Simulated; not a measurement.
**Piezoelectric tensor of Mo2WS6**

These are results of DFT PBE, scalar-relativistic, plane waves, PAW, not measurements. Plane waves to 420 eV; Γ-centred k mesh 12×12×2; fixed occupations. No spin polarisation.

Relaxed structure:
```xyz
9
Lattice="3.1860 0.0000 0.0000 -1.5930 2.7592 0.0000 0.0000 0.0000 22.3396" Properties=species:S:1:pos:R:3 pbc="T T T"
Mo    0.0000    1.8395    7.4264
Mo    0.0000    0.0000   22.3443
W     1.5930    0.9197   14.8630
S     0.0000    0.0000   16.4347
S     1.5930    0.9197    8.9886
S     0.0000    1.8395    1.5670
S     0.0000    0.0000   13.2913
S     1.5930    0.9197    5.8641
S     0.0000    1.8395   20.7821
```

The cell was found from a structure generator's guess, not taken from experiment. Spin–orbit coupling is left out, which matters for heavy elements. No dispersion correction is applied, so modes and constants that involve weak contacts between layers, chains or molecules come out too soft.

Question: Give the relaxed-ion proper piezoelectric stress tensor e_iJ (C/m², Voigt columns xx yy zz yz xz xy).

Answer:
```
x    0.000  0.000  0.000  0.000 -0.001  0.433
y    0.433 -0.433  0.000 -0.001  0.000  0.000
z    0.000  0.000 -0.002  0.000  0.000  0.000
```
Signs follow the orientation of the cell as given.

Question: With the elastic constants (GPa, Voigt order)
C11 = 182.7, C12 = 43.2, C13 = 0.6, C14 = -0.1, C22 = 182.7, C23 = 0.6, C24 = 0.1, C33 = 1.6, C44 = 0.2, C55 = 0.2, C56 = -0.1, C66 = 69.8 GPa; the others vanish.
find the strain coefficients d = e·C⁻¹ (pC/N).

Answer:
```
x    0.0  0.0  0.0  0.0 -1.9  6.2
y    3.1 -3.1  0.0 -1.9  0.0  0.0
z    0.0  0.0 -1.2  0.0  0.0  0.0
```

The PBE elastic-constant run behind this (9 atoms in its input) took 26 min of wall time on 4 threads of Arm Neoverse N1, with a peak memory of 1.4 GiB. The command was `dft run input.yaml --threads 4 --pin off --max-ram 8192MiB --backend cpu --events-out ev --progress --plain --runs-dir out`. The host was shared, so the time is rough. The program was a development build.
